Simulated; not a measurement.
Method: DFT PBE, scalar-relativistic, plane waves, PAW. Settings: cutoff 420 eV, Γ-centred meshes spaced at most about 0.3 Å⁻¹, and about 0.25 Å⁻¹ or finer for metals (2π included), Gaussian smearing. No spin polarisation in the final relaxations.

Temperature and zero-point effects are left out. All come from trial cells, and lower structures may exist.

Question: Which of these relaxed structures of ZnAs is the lowest in energy?
A.

Space group Pm-3m (No. 221). a = 3.289 Å, b = 3.289 Å, c = 3.289 Å, α = 90.00°, β = 90.00°, γ = 90.00°
```
atom  site  symmetry       x       y       z
  Zn    1a      m-3m  0.0000  0.0000  0.0000
  As    1b      m-3m  0.5000  0.5000  0.5000
```

B.

Space group P6/mmm (No. 191). a = 2.851 Å, b = 2.851 Å, c = 5.244 Å, α = 90.00°, β = 90.00°, γ = 120.00°
| atom | site | symmetry | x | y | z |
| --- | --- | --- | --- | --- | --- |
| Zn | 1b | 6/mmm | 0.0000 | 0.0000 | 0.5000 |
| As | 1a | 6/mmm | 0.0000 | 0.0000 | 0.0000 |

Answer: B. It has space group P6/mmm (No. 191); the next, A, with the caesium chloride type, space group Pm-3m (No. 221), lies 90 meV/atom higher. Counting As atoms around Zn (those within 1.25 times the shortest such distance or 1.15 times the sum of covalent radii, 1.27 where that leaves under three; the shortest distance is added where it exceeds 1.18 times the sum of covalent radii), the lowest has Zn 2 and the next has Zn 8 from 2.8 Å. Even the lowest lies +0.19 eV/atom against the elements.

In P6/mmm, Pm-3m an odd number of electrons in the primitive cell allows no gap without spin; a larger cell or a magnetic state could open one. A magnetic state wasn't ruled out in cells without spin, among them P6/mmm, Pm-3m. Cells relaxed within their symmetry can be saddle points. The part of the Crystallography Open Database at hand lists ZnAs in space group No. 61, which no cell shown has. Some structure types and database cells were kept out of the candidates from the start, so a known form may be missing.

Run times: of two of the runs behind this (PBE cell relaxation; inputs of 2 atoms), the shorter needed 11 s of wall time and the longer 37 s, on one thread of Intel Xeon 6975P-C (Granite Rapids). Launch command: `dft run input.yaml --threads 1 --pin off --max-ram 2560MiB --backend cpu --events-out ev --progress --plain --runs-dir out`. The hosts were shared, so the times are rough. The program was a development build.
